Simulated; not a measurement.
**Photoemission of Si(111) with Li**

Aim: core-level components, unfolded bands and work function of Si(111) with Li.

Method: DFT, PBE, plane-wave PAW, scalar-relativistic; PAW set soft_1.

Most raw output is cut from this account.

### 1. The structure

The cell holds 32 atoms: 4 Li, 24 Si and 4 H. Cell: a = 7.679 Å, b = 7.679 Å, c = 24.854 Å, α = 90.0°, β = 90.0°, γ = 60.0°. It derives from Si. How the cell was made: terminated face; group: Li; share of top atoms: 1; rest: H; oxygen in back bonds: 0; lower face: H. Regions: ad, 4 atoms (4 Li); L1, 4 atoms (4 Si); L2, 4 atoms (4 Si); L3, 4 atoms (4 Si); mid, 4 atoms (4 Si); rest, 12 atoms (8 Si and 4 H). Vacuum lies along c.

### 2. Relaxation

The cut or typed positions aren't at rest, and spectra shift with geometry, so the relaxation comes first. 12 atoms are held to stand for the bulk. A dipole correction cancels the field between unlike faces.

The input, input.yaml:

```yaml
crystal:
  lattice:
    - [7.6791796437, 0.0, 0.0]
    - [3.8395898218, 6.6503646517, 0.0]
    - [0.0, 0.0, 24.8537769138]
  atoms:
    - { symbol: Li, position: [0.0, 0.0, 0.718352666] }
    - { symbol: Li, position: [0.5, 0.0, 0.718352666] }
    - { symbol: Li, position: [0.0, 0.5, 0.718352666] }
    - { symbol: Li, position: [0.5, 0.5, 0.718352666] }
    - { symbol: Si, position: [0.0, 0.0, 0.624201986] }
    - { symbol: Si, position: [0.5, 0.0, 0.624201986] }
    - { symbol: Si, position: [0.0, 0.5, 0.624201986] }
    - { symbol: Si, position: [0.5, 0.5, 0.624201986] }
[... 20 atom lines left out ...]
    - { symbol: H, position: [0.0, 0.0, 0.281647334] }
    - { symbol: H, position: [0.5, 0.0, 0.281647334] }
    - { symbol: H, position: [0.0, 0.5, 0.281647334] }
    - { symbol: H, position: [0.5, 0.5, 0.281647334] }
kpoints:
  mp_grid: { grid: [3, 3, 1] }
scf:
  occupations: { method: fermi_dirac, width: 0.02 }
  n_extra_bands: 23
hamiltonian:
  xc: pbe
  pseudopotentials: { kind: paw, paw: { folder: soft_1 } }
output:
  forces: true
  write_potential: true
  volumetric_format: []
efield:
  axis: 3
  dipole_correction: true
relax:
  f_tol: 0.03
  max_steps: 70
  constraints: [{ sites: [20, 21, 22, 23, 24, 25, 26, 27, 28, 29, 30, 31] }]
```

Started as:

```
dft run input.yaml --threads 4 --pin off --max-ram 11264MiB --backend cpu --events-out ev --progress --plain --runs-dir out
```

Run time: 46 s. Hardware: 4 threads of Arm Neoverse V1, shared host; peak memory 1.8 GiB; 3 min of CPU time.

The steps of the relaxation:

| step | energy less that of the first step (eV) | largest force component (eV/Å) |
| --- | --- | --- |
| 1 | 0.0000 | 0.7596 |
| 2 | -0.2563 | 0.1745 |
| 3 | -0.2696 | 0.0466 |
| 4 | -0.2697 | 0.0526 |
| 5 | -0.2706 | 0.0066 |

Forces are held to the 24 operations that the run works with; a distortion that breaks them can't arise in this run.

The atoms that moved most (Å):

| atom | dx | dy | dz | length |
| --- | --- | --- | --- | --- |
| Li1 | 0.000 | 0.000 | 0.208 | 0.208 |
| Li2 | 0.000 | 0.000 | 0.208 | 0.208 |
| Li3 | 0.000 | 0.000 | 0.208 | 0.208 |
| Li4 | 0.000 | 0.000 | 0.208 | 0.208 |
| Si12 | 0.000 | 0.000 | 0.046 | 0.046 |
| Si11 | 0.000 | 0.000 | 0.046 | 0.046 |
| Si10 | 0.000 | 0.000 | 0.046 | 0.046 |
| Si9 | 0.000 | 0.000 | 0.046 | 0.046 |

Numbers from this step:

| Quantity | Value |
| --- | --- |
| free energy | -16137.3410 eV |
| energy at zero smearing | -16137.3382 eV |
| smearing term TS | 0.005464 eV |
| Fermi energy | 0.4520 eV |
| symmetry operations | 24 |
| gap on the k-mesh | 0.08495 eV |
| ionisation potential, upper face | 2.681 eV |
| upper vacuum level less the lowest empty level (Kohn–Sham affinity) | 2.596 eV |
| ionisation potential, lower face | 4.603 eV |

The relaxation ends 8.5 meV an atom lower, with a largest force component of 0.0066 eV/Å on the free atoms.

### 3. Bands by layer

This is the main run. States are solved along the surface zone's path and weighed by where they lie along the normal, since photoemission sees the top layers. The cell holds 4 small cells, so the bands are unfolded.

The input, input.yaml:

```yaml
crystal:
  lattice:
    - [7.6791796437, 0.0, 0.0]
    - [3.8395898218, 6.6503646517, 0.0]
    - [0.0, 0.0, 24.8537769138]
  atoms:
    - { symbol: Li, position: [0.0, 0.0, 0.7267375358] }
    - { symbol: Li, position: [0.5, 0.0, 0.7267375358] }
    - { symbol: Li, position: [0.0, 0.5, 0.7267375358] }
    - { symbol: Li, position: [0.5, 0.5, 0.7267375358] }
    - { symbol: Si, position: [0.0, 0.0, 0.6247961174] }
    - { symbol: Si, position: [0.5, 0.0, 0.6247961174] }
    - { symbol: Si, position: [0.0, 0.5, 0.6247961174] }
    - { symbol: Si, position: [0.5, 0.5, 0.6247961174] }
[... 20 atom lines left out ...]
    - { symbol: H, position: [0.0, 0.0, 0.281647334] }
    - { symbol: H, position: [0.5, 0.0, 0.281647334] }
    - { symbol: H, position: [0.0, 0.5, 0.281647334] }
    - { symbol: H, position: [0.5, 0.5, 0.281647334] }
kpoints:
  mp_grid: { grid: [3, 3, 1] }
scf:
  occupations: { method: fermi_dirac, width: 0.02 }
  n_extra_bands: 37
hamiltonian:
  xc: pbe
  pseudopotentials: { kind: paw, paw: { folder: soft_1 } }
output:
  forces: true
  write_potential: true
  volumetric_format: []
  dos:
    projected:
      site_lists:
        adsorbate: [0, 1, 2, 3]
        layer_1: [4, 5, 6, 7]
        layer_2: [8, 9, 10, 11]
        layer_3: [12, 13, 14, 15]
        middle: [16, 17, 18, 19]
        other_layers: [20, 21, 22, 23, 24, 25, 26, 27, 28, 29, 30, 31]
    de: 0.05
    e_range: [-30, 12]
    method: { smearing: { sigma: 0.12, scheme: gaussian } }
  eigenstates:
    kpoints:
      - [0.33333333, -0.33333333, 0.0]
      - [0.25, -0.375, 0.0]
      - [0.16666667, -0.41666667, 0.0]
      - [0.08333333, -0.45833333, 0.0]
      - [0.0, 0.5, 0.0]
      - [-0.08333333, 0.45833333, 0.0]
      # [... 29 more points ...]
      - [0.25, 0.5, 0.0]
      - [0.29166667, -0.41666667, 0.0]
    e_range: [-8.0, 6.0]
    unfold:
      supercell_matrix: [[2, 0, 0], [0, 2, 0], [0, 0, 1]]
      layers:
        axis: 3
        edges: [0.120706, 0.391664, 0.391764, 0.609558, 0.609658, 0.887676]
efield:
  axis: 3
  dipole_correction: true
```

Elapsed: 5 min, on 4 threads; peak memory 4.5 GiB.

This step gave:

```yaml
smearing_term_ts: 0.005469 eV
fermi_energy: 0.4600 eV
gap_on_the_k_mesh: 0.08489 eV
zero_of_energy: valence-band maximum
share_of_occupied_states_in_no_projected_shell: 0.0124 of the occupied states in the window
```

A(k,E), total over k along the path and E. Zero: valence-band maximum.

Values in eV⁻¹, 12 rows by 16 columns, each cell a mean:
```
2.83 2.36 2.27 2.69 3.77 4.40 4.60 4.38 2.81 2.12 1.80 1.27 1.11 2.14 2.64 2.77
1.70 1.69 1.27 1.03 1.17 1.90 2.70 2.53 2.12 2.03 2.23 2.61 2.91 2.86 1.89 1.70
1.00 0.93 0.48 0.29 0.30 0.38 0.64 0.51 0.39 0.74 1.22 1.69 2.01 1.35 1.03 1.01
0.23 0.35 0.84 1.00 1.05 1.45 2.47 2.04 1.30 1.09 1.09 0.97 0.77 0.52 0.31 0.23
0.91 0.94 0.98 1.11 2.03 3.39 4.04 3.88 2.77 2.12 1.69 1.33 1.20 1.02 0.94 0.91
0.62 0.87 1.09 2.09 2.61 2.65 1.43 1.97 2.69 2.21 2.04 1.90 1.81 1.37 0.79 0.60
1.66 1.55 2.30 2.11 2.30 1.40 0.98 1.04 1.92 1.76 1.57 2.03 2.34 2.51 1.90 1.69
2.15 2.59 2.11 2.02 1.10 0.30 0.25 0.26 0.50 1.65 1.38 1.10 1.03 1.44 2.36 2.14
1.66 1.14 1.06 1.07 0.83 0.77 0.72 0.74 0.80 0.93 1.25 0.86 0.77 0.78 1.07 1.65
0.30 0.65 1.18 0.83 0.41 0.37 0.40 0.38 0.36 0.60 1.09 0.79 0.24 0.24 0.26 0.29
1.56 1.41 0.98 0.88 0.85 0.84 0.83 0.84 0.85 0.87 0.97 1.31 1.62 1.65 1.65 1.57
1.27 1.13 0.51 0.16 0.12 0.14 0.15 0.15 0.13 0.13 0.29 0.88 1.13 1.12 1.13 1.24
```
Columns: k along the path (Å⁻¹) from 0 to 2.58; rows upwards: E (eV) from -7.65 to 3.53.

A(k,E), top over k along the path and E. Zero: valence-band maximum.

Ten even steps from '0' (0.01 eV⁻¹) to '9' (1.63 eV⁻¹), each cell a mean:
```
887775444455555323443111234468
655433345545555554334543344556
356432212234444333334467887753
952100000001110011223455432369
355210000000000000111223334653
012553211001110001124566653110
000124554444554444554211110000
111222222346665433221111111111
433333346765456666554443333334
000001134455555533322222110000
011112432321111222222222221110
221113222211111222112222222122
001232122211111122101111232100
112321221000000002211100012211
332101100000000000110000000123
000001100000000000110000000000
000011111111111111111000000000
000111000000000000011100000000
001110000000000000001110000000
221100000000000000000122222222
321000000000000000000011111223
221000000000000000000001111222
```
Columns: k along the path (Å⁻¹) from 0 to 2.58; rows upwards: E (eV) from -7.65 to 3.53.

A(k,E), middle over k along the path and E. Zero: valence-band maximum.

Ten even steps from '0' (0.04 eV⁻¹) to '9' (2.57 eV⁻¹), each cell a mean:
```
222233356789999532221111235422
643334456776666533332111234356
123332222234444443344444443221
110000000002321123323344431011
000000000000100000123333210000
000000000000110000001112100000
000000111123543211110000000000
000011101257775431110000000000
111111124567876544443222211111
000000145565346643333333210000
122223554441012455443333332211
543235533411111333345666544455
123454234311111243212234565321
234553342000000013222222234432
444322320000000002321111112444
332112211000000011221000000133
000022221111111112222000000000
000222100000000000122100000000
012221000000000000012221111100
443212211112221111121235555554
332210000000000000001222222233
122100000000000000000011111111
```
Columns: k along the path (Å⁻¹) from 0 to 2.58; rows upwards: E (eV) from -7.65 to 3.53.

A(k,E), bottom over k along the path and E. Zero: valence-band maximum.

Ten even steps from '_' (0.02 eV⁻¹) to '@' (1.66 eV⁻¹), each cell a mean:
```
..::::::::::--++****##@@@@@@%%++::::::::......::::--++--::..
++--::::::----==++****++====++==--::::::::........==--::==++
....::::............--==========----------------====::::....
______________________..--::..__..::::::----====--::________
____________________________________..::::::::::..__________
____________________________________________....____________
____________________..::--::....____________________________
__________________..--**##**==::....________________________
______________..::==**##**####++==--::......________________
____________..--====++==::--++++==------::::::::..__________
__......::::==++====--..____::==------======------::....____
::::....::==++--====..........::==--::----==========--::::::
....::==++==::====::............--==::......::::--====--::..
++++++++==--==--..______________..----::::........::====++++
######++++==--..__________________..--==----========++**####
==----::::............______..........::::----::::::::----==
________....::::::::::::::::::::::::::....__________________
______....::..______________________..::....________________
____....::..........__________..........::....______________
::::::::..::--::::::::::::::::::::::::::::::::::::::::::::::
......::::..____________________________::::::::::::........
____..______________________________________..........______
```
Columns: k along the path (Å⁻¹) from 0 to 2.58; rows upwards: E (eV) from -7.65 to 3.53.

Peaks of A(k,E) at the labelled points: for each region the eleven nearest the zero at most, each over 6 % of that point's highest, less those above the energy where the solved bands run out; weight and spread sum the levels within three half widths or 0.3 eV, so near peaks share levels. Peaks of the spectral function, the first 40 of 106 rows:

| point | weight on | E (eV) | A (1/eV) | weight near the peak | rms spread of levels (eV) |
| --- | --- | --- | --- | --- | --- |
| K | total | -7.17 | 1.956 | 2 | 0.288 |
| K | total | -6.59 | 3.368 | 3 | 0.281 |
| K | total | -3.93 | 3.563 | 4 | 0.335 |
| K | total | -3.37 | 2.187 | 2 | 0.249 |
| K | total | -2.29 | 3.297 | 2 | 0.024 |
| K | total | -0.69 | 1.712 | 1 | 0 |
| K | total | 1.73 | 3.217 | 2 | 0.045 |
| K | total | 2.89 | 4.706 | 4 | 0.242 |
| K | total | 3.41 | 2.258 | 4 | 0.242 |
| K | top | -7.17 | 0.926 | 0.553 | 0.037 |
| K | top | -6.57 | 0.547 | 0.284 | 0.003 |
| K | top | -3.87 | 0.759 | 0.501 | 0.131 |
| K | top | -2.27 | 0.553 | 0.326 | 0.02 |
| K | top | -0.69 | 0.966 | 0.584 | 0 |
| K | top | 1.73 | 2.379 | 1.529 | 0.045 |
| K | top | 2.91 | 1.334 | 1.69 | 0.27 |
| K | top | 3.43 | 1.698 | 1.69 | 0.27 |
| K | middle | -7.15 | 0.932 | 1.681 | 0.264 |
| K | middle | -6.59 | 2.039 | 1.681 | 0.264 |
| K | middle | -4.27 | 1.357 | 1.352 | 0.207 |
| K | middle | -3.89 | 1.374 | 1.75 | 0.354 |
| K | middle | -3.37 | 0.909 | 0.925 | 0.246 |
| K | middle | -2.29 | 2.106 | 1.302 | 0.024 |
| K | middle | -0.69 | 0.702 | 0.405 | 0 |
| K | middle | 1.75 | 0.675 | 0.39 | 0.045 |
| K | middle | 2.87 | 2.198 | 1.486 | 0.093 |
| K | bottom | -6.59 | 0.782 | 0.482 | 0.015 |
| K | bottom | -3.97 | 1.581 | 1.165 | 0.146 |
| K | bottom | -3.37 | 1.108 | 0.614 | 0.111 |
| K | bottom | -2.29 | 0.644 | 0.371 | 0.02 |
| K | bottom | 1.77 | 0.167 | 0.081 | 0.044 |
| K | bottom | 2.87 | 1.184 | 0.814 | 0.094 |
| Γ | total | -6.41 | 1.641 | 1 | - |
| Γ | total | -4.77 | 1.669 | 1 | 0 |
| Γ | total | -2.63 | 1.755 | 1 | 0 |
| Γ | total | -0.85 | 4.483 | 5 | 0.292 |
| Γ | total | -0.43 | 4.712 | 7 | 0.371 |
| Γ | total | 0.01 | 5.422 | 5 | 0.226 |
| Γ | total | 1.91 | 2.451 | 3 | 0.247 |
| Γ | total | 2.39 | 3.525 | 4 | 0.374 |

The DOS has structure finer than the step of the table below, so its rows give means over 0.5 eV, whole bins alone (the curve runs from -13.4 to 3.72 eV). Peaks (eV: height): total -6.38: 26.6, -4.08: 25.6, -2.48: 26.6, 3.02: 29.2; Si 3p -4.08: 18.8, -2.98: 22.4, -2.48: 23.6, -1.98: 21.5; Si 3s -9.58: 11.6, -8.88: 12.6, -8.08: 9.72, -6.38: 11.1; Li 2s -0.68: 4.72, 0.32: 4.60, 0.92: 4.07, 2.12: 2.43; H 1s -6.38: 1.88, -4.68: 1.10, -4.08: 3.76, -3.28: 1.22.

* holds the states left over by the projection beside any projected weight of its own. The DOS by E, zero at the valence-band maximum; means over each step; values in states/eV/cell:

| E (eV) | total | Si 3p | Si 3s | Li 2s | H 1s | Li 2p* |
| --- | --- | --- | --- | --- | --- | --- |
| -12.5 | 0 | 0 | 0 | 0 | 0 | 0 |
| -12.0 | 0.0111 | 5.1e-4 | 0.0102 | 5.3e-5 | 1.9e-4 | 1.3e-4 |
| -11.5 | 1.42 | 0.159 | 1.22 | 0.00541 | 0.0226 | 0.0149 |
| -11.0 | 2.28 | 0.336 | 1.87 | 0.0117 | 0.0407 | 0.0226 |
| -10.5 | 6.96 | 1.51 | 5.21 | 0.0372 | 0.140 | 0.0607 |
| -10.0 | 4.63 | 1.10 | 3.34 | 0.0314 | 0.119 | 0.0372 |
| -9.5 | 10.9 | 2.76 | 7.84 | 0.0449 | 0.219 | 0.0755 |
| -9.0 | 10.4 | 2.81 | 7.16 | 0.0451 | 0.336 | 0.0697 |
| -8.5 | 4.47 | 1.29 | 3.03 | 0.0135 | 0.108 | 0.0271 |
| -8.0 | 6.86 | 2.02 | 4.32 | 0.0222 | 0.459 | 0.0489 |
| -7.5 | 1.54 | 0.577 | 0.883 | 0.00699 | 0.0618 | 0.0116 |
| -7.0 | 6.36 | 2.40 | 3.62 | 0.0249 | 0.267 | 0.0469 |
| -6.5 | 15.9 | 7.83 | 6.85 | 0.0350 | 1.00 | 0.186 |
| -6.0 | 5.20 | 2.64 | 2.22 | 0.0125 | 0.273 | 0.0595 |
| -5.5 | 4.89 | 2.50 | 2.13 | 0.0116 | 0.195 | 0.0484 |
| -5.0 | 4.97 | 2.48 | 1.89 | 0.0537 | 0.478 | 0.0621 |
| -4.5 | 4.34 | 2.61 | 1.13 | 0.0555 | 0.479 | 0.0591 |
| -4.0 | 13.6 | 10.4 | 1.28 | 0.0194 | 1.76 | 0.179 |
| -3.5 | 10.9 | 9.62 | 0.714 | 0.0474 | 0.411 | 0.111 |
| -3.0 | 17.8 | 15.5 | 1.16 | 0.170 | 0.717 | 0.183 |
| -2.5 | 16.3 | 14.4 | 1.06 | 0.208 | 0.453 | 0.174 |
| -2.0 | 20.8 | 19.0 | 0.799 | 0.422 | 0.391 | 0.240 |
| -1.5 | 10.5 | 9.58 | 0.394 | 0.234 | 0.120 | 0.142 |
| -1.0 | 11.7 | 9.02 | 0.194 | 2.14 | 0.0918 | 0.241 |
| -0.5 | 14.2 | 11.1 | 0.448 | 2.12 | 0.0643 | 0.407 |
| 0.0 | 4.54 | 3.02 | 0.195 | 0.669 | 0.0462 | 0.605 |
| 0.5 | 6.05 | 2.03 | 0.438 | 2.24 | 0.0212 | 1.32 |
| 1.0 | 7.23 | 1.72 | 0.828 | 1.78 | 0.0195 | 2.88 |
| 1.5 | 4.30 | 2.13 | 0.926 | 0.0673 | 0.0243 | 1.15 |
| 2.0 | 14.5 | 6.87 | 3.01 | 1.05 | 0.247 | 3.32 |
| 2.5 | 17.6 | 7.33 | 2.92 | 1.09 | 0.232 | 6.02 |
| 3.0 | 25.9 | 11.4 | 3.73 | 0.703 | 0.564 | 9.46 |

This run's widths, added to any smearing of the DOS itself: Gaussian 0.15 eV, Lorentzian 0.2 eV plus 0.05 an eV of depth. The intensity by binding energy, zero at the valence-band maximum; values in % of the maximum within 13 eV:

| binding energy (eV) | 21.2 eV | 100 eV | 150 eV | 1486.7 eV | 9251.7 eV |
| --- | --- | --- | --- | --- | --- |
| -1.0 | 1.62 | 1.98 | 2.14 | 1.52 | 0.934 |
| -0.5 | 2.92 | 3.51 | 3.74 | 2.29 | 1.24 |
| 0.0 | 10.1 | 12.9 | 13.7 | 6.56 | 2.52 |
| 0.5 | 69.1 | 75.7 | 76.8 | 31.8 | 11.0 |
| 1.0 | 66.0 | 59.5 | 60.4 | 25.9 | 8.14 |
| 1.5 | 30.0 | 46.8 | 52.1 | 28.5 | 11.1 |
| 2.0 | 44.2 | 70.5 | 79.7 | 47.0 | 19.4 |
| 2.5 | 38.6 | 61.4 | 70.3 | 48.3 | 24.2 |
| 3.0 | 39.2 | 62.8 | 71.7 | 47.7 | 24.4 |
| 3.5 | 26.7 | 37.0 | 43.4 | 34.5 | 19.5 |
| 4.0 | 34.1 | 31.0 | 37.0 | 38.5 | 25.8 |
| 4.5 | 20.1 | 22.2 | 26.1 | 33.0 | 26.4 |
| 5.0 | 18.2 | 23.9 | 28.0 | 41.0 | 35.8 |
| 5.5 | 15.7 | 25.0 | 29.5 | 46.9 | 42.3 |
| 6.0 | 19.5 | 29.4 | 35.0 | 59.7 | 55.3 |
| 6.5 | 28.2 | 39.3 | 47.4 | 87.7 | 83.6 |
| 7.0 | 17.6 | 27.5 | 33.0 | 64.2 | 61.7 |
| 7.5 | 11.9 | 19.0 | 22.7 | 45.7 | 44.4 |
| 8.0 | 16.0 | 24.4 | 29.5 | 64.3 | 63.7 |
| 8.5 | 16.8 | 28.1 | 34.1 | 76.0 | 75.6 |
| 9.0 | 20.8 | 35.7 | 43.4 | 99.0 | 99.1 |
| 9.5 | 19.2 | 32.5 | 40.0 | 97.3 | 99.0 |
| 10.0 | 14.3 | 24.5 | 30.1 | 72.6 | 73.9 |
| 10.5 | 11.4 | 19.4 | 24.1 | 61.6 | 63.6 |
| 11.0 | 6.03 | 11.8 | 14.7 | 39.2 | 40.9 |
| 11.5 | - | 6.76 | 8.55 | 23.5 | 24.7 |
| 12.0 | - | 3.21 | 4.01 | 10.4 | 10.8 |
| 12.5 | - | 1.90 | 2.35 | 5.78 | 5.92 |
| 13.0 | - | 1.32 | 1.62 | 3.84 | 3.90 |

Maxima picked by a test of local sharpness, so broad peaks and shoulders can be missing; peaks within 0.45 eV of a curve's cut are left out. Valence peaks, by row, the first 40 of 49 rows:

| photon energy (eV) | binding energy (eV) | height (% of the maximum within 13 eV) | main shell | its share (%) |
| --- | --- | --- | --- | --- |
| 21.2 | 9.503 | 19.25 | Si 3s | 63.53 |
| 21.2 | 8.903 | 21.26 | Si 3s | 60.48 |
| 21.2 | 8.153 | 17.46 | Si 3s | 52.39 |
| 21.2 | 6.403 | 29.7 | Si 3s | 35.51 |
| 21.2 | 4.753 | 22.34 | H 1s | 39.5 |
| 21.2 | 4.053 | 35.08 | H 1s | 55.31 |
| 21.2 | 3.103 | 40.55 | Si 3p | 56.51 |
| 21.2 | 2.103 | 45.28 | Si 3p | 56.99 |
| 21.2 | 0.7029 | 100 | Li 2s | 69.99 |
| 100 | 9.553 | 32.59 | Si 3s | 76.7 |
| 100 | 8.903 | 36.5 | Si 3s | 74.94 |
| 100 | 7.103 | 28.29 | Si 3s | 65.36 |
| 100 | 6.403 | 40.82 | Si 3s | 53.7 |
| 100 | 5.753 | 31.98 | Si 3s | 53.31 |
| 100 | 4.753 | 27.89 | Si 3p | 53.69 |
| 100 | 4.003 | 31.29 | Si 3p | 74.93 |
| 100 | 3.053 | 64.77 | Si 3p | 88.67 |
| 100 | 2.053 | 70.78 | Si 3p | 88.87 |
| 100 | 0.6529 | 100 | Si 3p | 74.64 |
| 150 | 9.503 | 40.17 | Si 3s | 78.27 |
| 150 | 8.903 | 44.27 | Si 3s | 76.69 |
| 150 | 7.103 | 33.88 | Si 3s | 66.73 |
| 150 | 6.403 | 49.2 | Si 3s | 55.62 |
| 150 | 5.753 | 37.78 | Si 3s | 55.16 |
| 150 | 4.753 | 32.43 | Si 3p | 52.88 |
| 150 | 4.003 | 37.44 | Si 3p | 74.9 |
| 150 | 3.053 | 73.8 | Si 3p | 88.68 |
| 150 | 2.053 | 80.15 | Si 3p | 90.15 |
| 150 | 0.6529 | 100 | Si 3p | 80.6 |
| 1487 | 9.503 | 97.61 | Si 3s | 95.99 |
| 1487 | 8.953 | 100 | Si 3s | 95.62 |
| 1487 | 7.103 | 66.17 | Si 3s | 92.37 |
| 1487 | 6.453 | 89.96 | Si 3s | 89.01 |
| 1487 | 5.803 | 61.44 | Si 3s | 88.49 |
| 1487 | 4.803 | 44.53 | Si 3s | 83.67 |
| 1487 | 4.053 | 39.32 | Si 3s | 62.1 |
| 1487 | 3.053 | 48.25 | Si 3p | 57.69 |
| 1487 | 2.403 | 51.24 | Si 3p | 58.84 |
| 1487 | 0.6529 | 41.19 | Si 3p | 66.12 |
| 9252 | 9.503 | 99.36 | Si 3s | 99.5 |

(Continued in part 2 of 2.)

[Logs are printed without paths, hosts, clocks, repeated set-up lines and the standing remarks that a program may print on its own settings, such as how far it seeks lower states.]

[Hosts, paths, dates, database ids (printed as entryN), source tags and the programs' standing remarks are cut or masked in the printed files.]

[Maps of the electrostatic potential energy from the program leave out the sawtooth potential of an applied field or a dipole correction, so their vacuum need not be flat; work functions include it.]
